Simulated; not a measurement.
Two free-standing sheets computed with a plane-wave code: RuBr₂ (1T monolayer, relaxed with r2SCAN, a = 3.744 Å); YN (honeycomb monolayer, relaxed with r2SCAN, a = 3.795 Å). These are one-electron levels of isolated sheets against the vacuum level; interface dipoles and quasiparticle corrections are left out. No magnetic order and no zero-point or thermal terms; whether a cell exists isn't addressed.

```csv
level,RuBr2 valence top (eV),RuBr2 conduction bottom (eV),YN valence top (eV),YN conduction bottom (eV)
r2SCAN,-5.10,-3.57,-3.33,-2.19
HSE06,-5.94,-3.14,-3.92,-2.10
HSE06+SOC,-5.92,-3.14,-3.85,-2.10
PBE0,-6.35,-2.78,-4.32,-1.77
```

Q: Work out the band offsets of the pair with HSE06+SOC.

A: Valence offset: -3.85 − (-5.92) = 2.07 eV, with YN on top. Conduction offset: |-3.14 − (-2.10)| = 1.04 eV, with RuBr₂ lower.

Q: Which type of alignment is that, and where do carriers collect?

A: Type II: holes collect in YN and electrons in RuBr₂, across an interlayer gap of -3.14 − (-3.85) = 0.71 eV. The levels disagree: r2SCAN type III, HSE06 type II, HSE06+SOC type II, PBE0 type II.

Q: What is the lattice mismatch?

A: (3.795 − 3.744)/3.744 = +1.4 %, small enough for a commensurate stack with little strain.

Q: Do the edges of RuBr₂ straddle the water redox levels at pH 0, −4.44 and −5.67 eV?

A: The conduction bottom, -3.14 eV, lies 1.30 eV above H⁺/H₂, and the valence top, -5.92 eV, 0.25 eV below O₂/H₂O: yes, before overpotentials and solvation.

Only the levels marked +SOC include spin-orbit coupling.

Where an edge lies off the special points, it is a point of the mesh or the k point where a search put PBE's edge or least direct gap, reused for the other functionals, whose own edges may lie a little apart.

The meshes of the hybrids are coarse, so their gaps aren't converged to the digits shown.

For some runs the program warns that the potential is rough where the density is thin, which bears on the empty states there.

Time and hardware: 14 timed runs behind this (inputs of 2 to 3 atoms) took 5.5 to 47 s of wall time each (median 22 s), on 2 threads of AMD EPYC 7R13 (Zen 3), plus one NVIDIA H100 GPU for 10 of the runs. Among them: PBE band structure (2 runs), 5.5 to 5.8 s each on 2 threads; r2SCAN relaxation (2 runs), 11 to 14 s each on one NVIDIA H100 GPU, with 2 threads; PBE relaxation (2 runs), 17 to 39 s each on one NVIDIA H100 GPU, with 2 threads; HSE06 single point (2 runs), 29 to 32 s each on one NVIDIA H100 GPU, with 2 threads. This isn't a like-for-like benchmark. The hosts were shared with other jobs. The program was a development build.
